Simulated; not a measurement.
The calculation used DFT PBE, scalar-relativistic, plane waves, PAW. All cells share a 420 eV cutoff and Γ-centred k meshes spaced at most about 0.3 Å⁻¹ (about 0.25 or finer for metals, 2π included). No spin polarisation.

These are static total energies at zero pressure.

Two relaxed structures of Ta2SiOF2:

1.

```
CELL_PARAMETERS angstrom
4.73728 0.00000 0.00000
0.00000 4.73728 0.00000
0.00000 0.00000 4.14008
ATOMIC_POSITIONS crystal
Ta 0.50000 0.00000 0.00000
Ta 0.00000 0.50000 0.00000
Si 0.50000 0.50000 0.00000
O 0.00000 0.00000 0.00000
F 0.50000 0.00000 0.50000
F 0.00000 0.50000 0.50000
```

2.

```
CELL_PARAMETERS angstrom
2.96625 0.00000 0.00000
-1.48313 2.56885 0.00000
0.00000 0.00000 13.18660
ATOMIC_POSITIONS crystal
Ta 0.00000 0.00000 0.00924
Ta 0.33333 0.66667 0.82683
Si 0.00000 0.00000 0.44953
O 0.66667 0.33333 0.09421
F 0.00000 0.00000 0.71601
F 0.33333 0.66667 0.34418
```

Question: Which is lower in energy, and by how much?

Answer: Cell 2 is lower, by 108 meV/atom. Cell 1 has space group P4/mmm (No. 123), 15.5 Å³/atom and no gap on its mesh; cell 2 has space group P3m1 (No. 156), 16.7 Å³/atom and no gap. The shortest distance is 2.07 Å (Ta–F) in cell 1 and 2.05 Å (Ta–O) in cell 2. In cell 1, Ta is surrounded by 2 F at 2.07 Å, 2 O at 2.37 Å and 2 Si at 2.37 Å; Si is surrounded by 4 Ta at 2.37 Å; O has 4 Ta at 2.37 Å; around F lie 2 Ta at 2.07 Å. In cell 2, Ta on its first site is surrounded by 3 O at 2.05 Å and 9 Ta at 2.95–2.97 Å; Si has 3 F at 2.21 Å; around O lie 3 Ta at 2.05 Å; F on its first site is surrounded by 3 Ta at 2.25 Å; 2 more sites not described. Both come from invented guesses.

No dispersion correction is applied, so the spacing and binding between layers, chains or molecules are poorly described (P3m1), and this can change margins and order among such cells. These runs have no spin–orbit coupling, which can matter for Ta. Cells relaxed within their symmetry can be saddle points.
